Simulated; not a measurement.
A series in volume per atom on Cu₂O

Results calculated with a development build, not measured. Equation of state of a cubic crystal from periodic Kohn-Sham density functional theory without spin; pressure corrected for the finite basis.

Cell of the first row (space group Fm-3m, No. 225):
```
CELL_PARAMETERS angstrom
0.00000 2.53200 2.53200
2.53200 0.00000 2.53200
2.53200 2.53200 0.00000
ATOMIC_POSITIONS crystal
Cu 0.25000 0.25000 0.25000
Cu 0.75000 0.75000 0.75000
O 0.00000 0.00000 0.00000
```

Settings of every row: formula Cu2O; structure type antifluorite; functional PBE; spin treatment none; k mesh 18x18x18; occupation method fermi-dirac; occupation width 0.061225619 eV; wave cutoff 420 eV; datasets soft-1 PAW; density cutoff ratio 4.

Limits: a cubic model structure, not a phase known at ambient conditions; modest k-mesh, values are not fully converged in k.

```csv
row,volume per atom (Å³),energy above lowest point (meV/atom),pressure (GPa)
1,10.822,?,?
2,11.053,7.06,5.226
3,11.283,1.61,2.406
4,11.513,0,-0.107
5,11.743,1.79,-2.347
6,11.974,6.62,-4.342
7,12.204,14.17,-6.121
```

Question: what energy above lowest point and pressure should row 1 give?

Worked fit of energy above lowest point. Take u = (V_r/V)^(2/3) − 1 with V_r = 11.628 Å³ an atom, which is twice the finite (Eulerian) strain; such expansions in the strain, on which the Birch-Murnaghan equation of state is built, carry the rest volume and the bulk modulus. The shown rows have u = 0.03439, 0.02028, 0.00665, -0.00654, -0.01936, -0.03172. Least squares give energy above lowest point = 0.488 − 136.52 × u + 9403.2 × u² + 3535 × u³ meV/atom; a parabola predicts inner rows, each left out in turn, worse (root mean square 0.043 against 0.016 meV/atom). The rows lie off it by 0.00, -0.01, 0.00, 0.01, -0.01, 0.00. Its lowest point lies at u = 0.0072, or V = 11.5 Å³ an atom, and the curvature there gives the bulk modulus at fixed shape and fractions, B = (4/9)(1 + u)² E″(u)/V = 119 GPa. The withheld row has u = 0.04906, so the fit gives 0.488 − 136.52 × (0.04906) + 9403.2 × (0.04906)² + 3535 × (0.04906)³ = 16.84 meV/atom.

The calculation gave 16.79 meV/atom. The fit lies 0.05 meV/atom (0.3 % of the column's range) above it; its largest miss of a shown row is 0.01 meV/atom. This row lies beyond the range of the fit.

Worked fit of pressure. Take u = (V_r/V)^(2/3) − 1 with V_r = 11.628 Å³ an atom, which is twice the finite (Eulerian) strain; such expansions in the strain, on which the Birch-Murnaghan equation of state is built, carry the rest volume and the bulk modulus. The shown rows have u = 0.03439, 0.02028, 0.00665, -0.00654, -0.01936, -0.03172. Least squares give pressure = −1.2584 + 170.078 × u + 534.38 × u² GPa; a straight line predicts inner rows, each left out in turn, worse (root mean square 0.23 against 0.0076 GPa). The rows lie off it by 0.003, -0.005, -0.003, 0.001, 0.009, -0.005 (root mean square 0.005 GPa). The pressure vanishes at u = 0.0072, or V = 11.5 Å³ an atom, and there the bulk modulus at fixed shape and fractions is B = −V dP/dV = (2/3)(1 + u) dP/du = 119 GPa. The withheld row has u = 0.04906, so the fit gives −1.2584 + 170.078 × (0.04906) + 534.38 × (0.04906)² = 8.372 GPa.

The calculation gave 8.387 GPa. The fit lies 0.015 GPa (0.1 % of the column's range) below it; its largest miss of a shown row is 0.009 GPa. This row lies beyond the range of the fit.
